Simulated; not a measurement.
An ordered 4-atom cell of Ga2AsP on the wurtzite lattice (P3m1), relaxed with r2SCAN in a plane-wave code. Space group P3m1 (No. 156), trigonal; a = 3.918 Å, c = 6.459 Å in the conventional setting, 21.47 Å³ an atom. P has 4 Ga at 2.37–2.39 Å; As has 4 Ga at 2.42–2.46 Å; Ga has 1 P at 2.37 Å and 3 As at 2.42 Å; Ga has 3 P at 2.39 Å and 1 As at 2.46 Å.

The axes x, y and z are those of this cell:
```yaml
crystal:
  lattice:
    - [3.91839, 0.00000, 0.00000]
    - [-1.95919, 3.39343, 0.00000]
    - [0.00000, 0.00000, 6.45881]
  atoms:
    - { symbol: P, position: [0.66667, 0.33333, 0.99987] }
    - { symbol: As, position: [0.33333, 0.66667, 0.49884] }
    - { symbol: Ga, position: [0.66667, 0.33333, 0.63292] }
    - { symbol: Ga, position: [0.33333, 0.66667, 0.11837] }
```

Unstrained: PBE gives a direct gap of 0.894 eV at Γ. With r2SCAN the gap is 1.278 eV and direct, at Γ. The HSE06 gap is direct at Γ: 1.658 eV. Meshes: PBE 12×12×4, r2SCAN 12×12×4, HSE06 6×6×4. Strains are changes of length per length. After each strain the atoms were relaxed again with r2SCAN within the symmetry that the strain leaves, so tilts or polar shifts that break it weren't tested; points keep the names that they have in the unstrained zone. Simulation only: spin-unpolarised, and no claim that this is the phase found in nature.

(1) Estimate what uniaxial -2.21 % along x, other directions held does to the gap.

(2) Estimate what uniaxial +2.45 % along z, other directions held does to the gap.

## Answers

(1) PBE: the gap goes from 0.894 to 0.942 eV (+0.048 eV); with r2SCAN the top three valence levels at Γ, grouped 2+1 from the top over 289 meV, become 1+1+1 over 486 meV. r2SCAN: the gap goes from 1.278 to 1.335 eV (+0.057 eV). The r2SCAN energy rises by 5.1 meV an atom.

(2) PBE: the gap goes from 0.894 to 0.725 eV (-0.169 eV); with r2SCAN the top three valence levels at Γ, grouped 2+1 from the top over 289 meV, become 2+1 over 460 meV. r2SCAN: the gap goes from 1.278 to 1.207 eV (-0.071 eV). HSE06: the gap goes from 1.658 to 1.589 eV (-0.069 eV). The r2SCAN energy rises by 6.7 meV an atom.

Spin-orbit coupling is left out.

The meshes of the hybrids are coarse, so their gaps aren't converged to the digits shown.

The splittings at Γ are without spin-orbit coupling, which regroups them where it is of like size or larger.

Wall-clock times with 4 atoms in the input: PBE single point (2 runs), 5.7 to 13 s each on 4 threads; PBE band structure, 27 s on 2 threads; r2SCAN single point (3 runs), 14 to 41 s each on 2 to 4 threads; r2SCAN relaxation, 56 s on 2 threads; PBE relaxation, 96 s on 2 threads; HSE06 single point (2 runs), 1.9 to 5.3 min each on 2 to 4 threads. They ran on Arm Neoverse N1 (where recorded). Launch command of the longest: `dft run input.yaml --threads 2 --pin off --max-ram 2211MiB --backend cpu --events-out ev --progress --plain --runs-dir out`. The times give a sense of scale, and aren't a controlled comparison. Some hosts were shared, so the times are rough. The program was a development build.
